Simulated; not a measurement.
# CSi: a single-point run

The task is a single-point run on CSi. The structure is shown as the input types it. The cell is built on a prototype (ordering on diamond) and needn't be the phase found in nature.

Computed with an electronic-structure code (density functional or hybrid calculation with the settings of its input, plane waves (as first typed), unless a step's input says otherwise).

5 further runs of the same task are left out: 3 for a known fault of the program, 2 that didn't finish.

## 1. The structure to begin with

It takes space group Pmma (No. 51, orthorhombic). Conventional cell: a = 2.577 Å, b = 3.357 Å, c = 4.941 Å, α = 90.00°, β = 90.00°, γ = 90.00°. Around C (site symmetry mm2) lie 2 C at 1.55 Å. Si (site symmetry mm2) has 2 C at 1.96 Å as nearest neighbours.

Structure file:

```cif
data_structure
_symmetry_space_group_name_H-M 'Pmma'
_symmetry_Int_Tables_number 51
_cell_length_a 2.5765
_cell_length_b 3.3575
_cell_length_c 4.9412
_cell_angle_alpha 90.000
_cell_angle_beta 90.000
_cell_angle_gamma 90.000
_cell_volume 42.74
loop_
_atom_site_label
_atom_site_type_symbol
_atom_site_symmetry_multiplicity
_atom_site_Wyckoff_symbol
_atom_site_fract_x
_atom_site_fract_y
_atom_site_fract_z
_atom_site_occupancy
C1 C 2 e 0.75000 0.00000 0.91255 1
Si1 Si 2 f 0.25000 0.50000 0.29243 1
```

## 2. The run

File input.yaml:

```yaml
crystal:
  lattice:
    - [2.5765145466, 0.0, 0.0]
    - [0.0, 3.3574656253, 0.0]
    - [0.0, 0.0, 4.9411647832]
  atoms:
    - { symbol: C, position: [0.75, 0.0, 0.9125510269] }
    - { symbol: C, position: [0.25, 0.0, 0.0874489731] }
    - { symbol: Si, position: [0.25, 0.5, 0.2924326166] }
    - { symbol: Si, position: [0.75, 0.5, 0.7075673834] }
kpoints:
  mp_grid: { grid: [6, 6, 4] }
hamiltonian:
  xc: pbe
scf:
  occupations: { method: methfessel_paxton, width: 1.5 }
  n_extra_bands: 5
output:
  forces: true
  stress: true
  eigenvalues: true
```

On the command line:

```
$ dft run input.yaml --threads 4 --pin off --max-ram 3686MiB --backend cpu --events-out ev --progress --plain --runs-dir out
```

What it wrote:

```text
Warning: RAYON_NUM_THREADS=4 ignored (pool sized by the plan → 4); use --threads N
scf.n_extra_bands = 5 over 8 filled bands (N_el = 16.0): the run solves 13 bands
Engine: dft, x86_64-unknown-linux-gnu
Pseudopotentials: kind: paw
Pseudopotential: C, paw, valence charge 4, recommended cutoff 420 eV (normal), C.paw
Pseudopotential: Si, paw, valence charge 4, recommended cutoff 420 eV (normal), Si.paw
Functional definition: PBE
  parameter kappa = 0.804
  parameter beta = 0.06672455060314922
  exchange = pbe_x(kappa = kappa, mu = beta*pi^2/3)
  correlation = pbe_c(beta = beta)
Crystal: 4 atoms, lattice volume = 42.744 Å³
Basis set: ecut = 420 eV, 823 PW (Γ), exchange–correlation on 36×48×72 points (8 copies of the dense FFT grid, shifted against one another)
Bands: 13, of which v1, the nominal top of the filled ones, is band 8 counted from 1 (7 counted from 0)
Symmetry: 8 space group operations
Space group: Pmma (ITA 51), of the structure as read, at distance tolerance 3.5e-5 Å
k-points: 48 of 144
Non-local potential: C, projectors of the file, l = 0: 2, l = 1: 2, l = 2: 1
Non-local potential: Si, projectors of the file, l = 0: 2, l = 1: 2, l = 2: 2
PAW form: soft (Blöchl's): semilocal exchange-correlation on the pseudo side does not see the compensation charge
PAW one-centre angular grid: C, 110 points (default); XC on 64 Gauss nodes
PAW one-centre angular grid: Si, 110 points (default); XC on 64 Gauss nodes
Initial density: superposition of atomic densities (neutral atoms: chi_scale 0, normalization atom), corrected by the library's trained network
Initial wavefunctions: pseudopotential atomic-orbital guess
Functional: x = pbe(κ = 0.804, μ = 0.2195149727645171), c = pbe(β = 0.06672455060314922)
SCF iter   1: F=—  HF=-1771.161023 eV  |F-HF|=—  |Δ(HF+E_count)|=         —  Δρ=5.67e-3  dr2=2.55e-2  ethr=1.77e-3  ⟨swp⟩=4.9  Hψ=3684  notcnv=0
preconditioner: auto → none  [metal: Δε(μ)=0.204 eV  Ē_g=11.605 eV  σ=1.500 eV  W_gap=0.11  n_scr=8 (ndim 8)  ℏωp=22.7 eV  f_vac=0.000  D(μ)=1.04/eV (n_scr^D=4)  sad-step TF]
SCF iter   2: F=—  HF=-1771.158020 eV  |F-HF|=—  |Δ(HF+E_count)|=   3.00e-3  S|Δr|=    0.00e0  Δρ=3.41e-3  dr2=1.03e-2  ethr=1.59e-4  ⟨swp⟩=1.0  Hψ=1008  notcnv=0
SCF iter   3: F=—  HF=-1771.156025 eV  |F-HF|=—  |Δ(HF+E_count)|=   1.99e-3  S|Δr|=    0.00e0  Δρ=4.41e-4  dr2=4.70e-5  ethr=6.42e-5  ⟨swp⟩=2.8  Hψ=1020  notcnv=0
SCF iter   4: F=—  HF=-1771.156047 eV  |F-HF|=—  |Δ(HF+E_count)|=   2.21e-5  S|Δr|=    0.00e0  Δρ=9.12e-5  dr2=2.92e-6  ethr=2.94e-7  ⟨swp⟩=2.6  Hψ=1185  notcnv=0
SCF iter   5: F=—  HF=-1771.156049 eV  |F-HF|=—  |Δ(HF+E_count)|=   1.76e-6  S|Δr|=    0.00e0  Δρ=1.76e-5  dr2=1.46e-7  ethr=1.82e-8  ⟨swp⟩=2.4  Hψ=1069  notcnv=0
SCF iter   6: F=-1771.156049 eV  HF=-1771.156049 eV  |F-HF|=1.45e-10  |Δ(HF+E_count)|=   1.51e-8  S|Δr|=    0.00e0  Δρ=2.92e-6  dr2=3.51e-9  ethr=6.25e-10  ⟨swp⟩=6.1  Hψ=3066  notcnv=0
SCF 1 converged in 6 iterations: F = -1771.156049 eV  dr2 = 3.51e-9
SCF converged after 6 iterations
Stability not checked: this state was not tested for a lower state beside it, because cold or Methfessel-Paxton smearing, or corrected tetrahedra, fill the levels in a way that the test cannot read (fill_not_monotonic; see scf.lower_state_search)
Free energy (F): -1771.156049 eV
Harris-Foulkes:  -1771.156049 eV  (|F-HF|=1.45e-10)
Internal energy: -1771.134139 eV  (E = F + TS)
E sigma→0 (E₀):  -1771.150572 eV
Entropy (-TS):   -0.021910 eV (-5.477 meV/atom)
Fermi energy:    11.247898 eV
--- Per-component energies (eV) ---
  E_band       = 52.560436
  E_kinetic    = 264.945865
  E_local      = -278.157757  (includes V_loc(G=0)·N_el)
  E_nonlocal   = 104.271943
  E_hartree    = 97.382106
  E_xc         = -208.885898
  E_vxc        = -215.964327  (∫ρ·V_xc dr)
  E_paw        = -1223.199507  (= ΣΔE_a)
  E_vpaw       = -17.299699  (= ΣTr[D̂ρ^β])
  E_aug_tail   = 0.000028  (compensation charges beyond the density's cutoff)
  E_ewald      = -527.490920
  E_smearing   = -0.021910  (= −TS)
  E_closure    = 0.000000  (closes the sum)
  Σ components = -1771.156049   (vs F -1771.156049, Δ=0.00e0)
--- Forces (eV/Å), atoms counted from 1 ---
  atom   1  C     -0.00000000     0.00000000     0.05225979
  atom   2  C      0.00000000    -0.00000000    -0.05225979
  atom   3  Si     0.00000000    -0.00000000    -0.26384412
  atom   4  Si    -0.00000000     0.00000000     0.26384412
  max |Σ_I F_I| component: 0.00e0 eV/Å
--- Stress (GPa, compression-positive) ---
        2.311091       0.000000      -0.000000
        0.000000       1.665820       0.000000
       -0.000000       0.000000       2.862822
  P = ⅓ Tr σ = 2.2799 GPa (22.799 kbar)
--- Band table (eV; the first three rows and the last of 48) ---
  k-point 0: bands = ["-7.3481", "-0.5061", "-0.4447", "3.6830", "6.5315", "8.3018", "9.6461", "9.7374", "10.7796", "12.7643", "15.7561", "18.0118", "18.0440"]
  k-point 1: bands = ["-7.2424", "-2.2013", "1.8518", "3.7619", "6.5403", "6.9151", "8.9505", "9.6619", "12.1894", "14.0441", "15.4301", "16.9094", "16.9181"]
  k-point 2: bands = ["-7.1235", "-2.8819", "3.8476", "4.4073", "4.4555", "6.5483", "8.4473", "10.0284", "12.9317", "14.8765", "15.5326", "16.1810", "16.5094"]
  k-point 47: bands = ["-1.9350", "-1.9350", "3.4597", "3.4597", "4.8237", "4.8237", "4.9236", "4.9236", "13.7149", "13.7149", "14.6047", "14.6047", "17.4226"]
```

Run time: 0.34 s. Hardware: 4 threads of an x86-64 CPU, shared host; peak memory 0.36 GiB.

## 3. Can this be trusted?

The run converged and reported no error. That alone doesn't make the input a sound one.

The suspect setting: scf.occupations.method is methfessel_paxton; scf.occupations.width is 1.5. The width is far wider than usual, so occupations near the Fermi level are blurred and the entropy term grows.

The test: set scf.occupations.method to fermi_dirac and scf.occupations.width to 0.02.

## 4. A check with that setting changed

Other changes include output requests.

input.yaml, as its differences from that of step 2:

```diff
@@ -15,3 +15,3 @@
 scf:
-  occupations: { method: methfessel_paxton, width: 1.5 }
+  occupations: { method: fermi_dirac, width: 0.02 }
   n_extra_bands: 5
@@ -21 +21,5 @@
   eigenvalues: true
+  write_density: true
+  write_potential: true
+  elf: true
+  volumetric_format: npy
```

On the command line:

```
$ dft run input.yaml --threads 4 --pin off --max-ram 3686MiB --backend cpu --events-out ev --progress --plain --runs-dir out
```

From the output:

```text
[...]
Basis set: ecut = 420 eV, 823 PW (Γ), exchange–correlation on 36×48×72 points (8 copies of the dense FFT grid, shifted against one another)
[...]
k-points: 48 of 144
[...]
SCF iter   1: F=—  HF=-1771.145901 eV  |F-HF|=—  |Δ(HF+E_count)|=         —  Δρ=6.64e-3  dr2=3.67e-2  ethr=1.77e-3  ⟨swp⟩=6.4  Hψ=4269  notcnv=0
preconditioner: auto → none  [metal: Δε(μ)=0.030 eV  Ē_g=11.569 eV  σ=0.020 eV  W_gap=0.33  n_scr=8 (ndim 8)  ℏωp=22.7 eV  f_vac=0.000  D(μ)=2.09/eV (n_scr^D=16)  sad-step TF]
SCF iter   2: F=—  HF=-1771.141583 eV  |F-HF|=—  |Δ(HF+E_count)|=   4.32e-3  Δρ=4.03e-3  dr2=1.49e-2  ethr=2.29e-4  ⟨swp⟩=1.1  Hψ=1015  notcnv=0  defer=1
[...]
SCF iter   5: F=—  HF=-1771.138789 eV  |F-HF|=—  |Δ(HF+E_count)|=   1.98e-6  Δρ=2.42e-5  dr2=2.58e-7  ethr=3.30e-8  ⟨swp⟩=2.4  Hψ=924  notcnv=0  defer=32
SCF iter   6: F=-1771.138789 eV  HF=-1771.138789 eV  |F-HF|=5.16e-10  |Δ(HF+E_count)|=   4.59e-9  Δρ=4.15e-6  dr2=8.12e-9  ethr=6.25e-10  ⟨swp⟩=11.5  Hψ=4512  notcnv=0
[...]
SCF converged after 6 iterations
Free energy (F): -1771.138789 eV
[...]
E sigma→0 (E₀):  -1771.137386 eV
[...]
Fermi energy:    11.362797 eV
[...]
  P = ⅓ Tr σ = 2.2681 GPa (22.681 kbar)
[...]
```

Wall time 0.41 s (4 threads of an x86-64 CPU, shared host); peak memory 0.37 GiB.

Density in a lattice plane of the grid's cell (edges 3.36 and 4.94 Å, at 0.250 of the third edge), which holds C and Si.

Ten even steps from ' ' (0.05 e/Å³) to '@' (1.76 e/Å³):
```
++==--::..              ..::--==
::::....                  ....::
....                          ..
            ..........          
            ..........          
          ......::......        
          ......::......        
          ......::......        
          ......::......        
          ....::::::....        
          ....::::::....        
        ..................      
    ..........      ..........  
......::::....      ....::::....
----------::..      ..::--------
##**++====--::......::--====++**
@@@@%%**==--::......::--==**%%@@
@@@@%%**--::..........::--**%%@@
@@@@##++::......  ......::++##@@
%%##++--....          ....--++##
```
Columns run along the first of these edges and rows up along the second, over one cell in 16 and 20 even steps from the bottom left corner. Atoms in the plane (fractional): C at (0.00, 0.09), Si at (0.50, 0.29).

ELF in the same plane.

Ten even steps from '0' (0.03) to '9' (0.92):
```
6653210111012356
4321001121100123
1110012343210011
0000024666420000
0000136787631000
0001247888742100
0001357888753100
0001357888753100
0002357888753200
0012457888754210
0112456777654211
1223443333344322
4456532222235654
7778753343357877
8899985333589998
8899997323799998
3589997545799985
0268876545678862
0257654333456752
5555421111124555
```
Columns run along the first of these edges and rows up along the second, over one cell in 16 and 20 even steps from the bottom left corner. Atoms in the plane (fractional): C at (0.00, 0.09), Si at (0.50, 0.29).

Both are smooth fields of the valence electrons: close to the nuclei they are not physical.

The highest ELF values outside the cores: 0.93 on the C–C line, 0.8 Å from C; 0.93 on the C–Si line, 1.0 Å from C; 0.83 on the Si–Si line, 1.1 Å from Si.

| run | ending | energy change | pressure (GPa) | gap (eV) | force (eV/Å) | cycles | time |
| --- | --- | --- | --- | --- | --- | --- | --- |
| first try | converged | -3.3 meV/atom (σ→0) | 2.3 | 0.00 | 0.26 | 6 | 0.34 s |
| second try | converged | 0 | 2.3 | 0.00 | 0.33 | 6 | 0.41 s |

## 5. Summary of results

| quantity | value |
| --- | --- |
| first try | converged, 6 SCF cycles |
| fault in the input | smearing far too wide |
| second try | converged, 6 SCF cycles |
| energy (zero set by the potentials) | -1771.1388 eV |
| pressure | 2.27 GPa |
| gap on the mesh | none (metal on this mesh) |
| largest force | 0.327 eV/Å |

Both runs converge, but the first lies -3.3 meV/atom from the second (σ→0 energies, a poor extrapolation at such a width); on mending, the largest force goes from 0.26 to 0.33 eV/Å. The second, on usual settings, is the one to trust of the two, though its own convergence isn't tested here. The largest force in the second run is 0.327 eV/Å, so the atoms are not at their relaxed places.
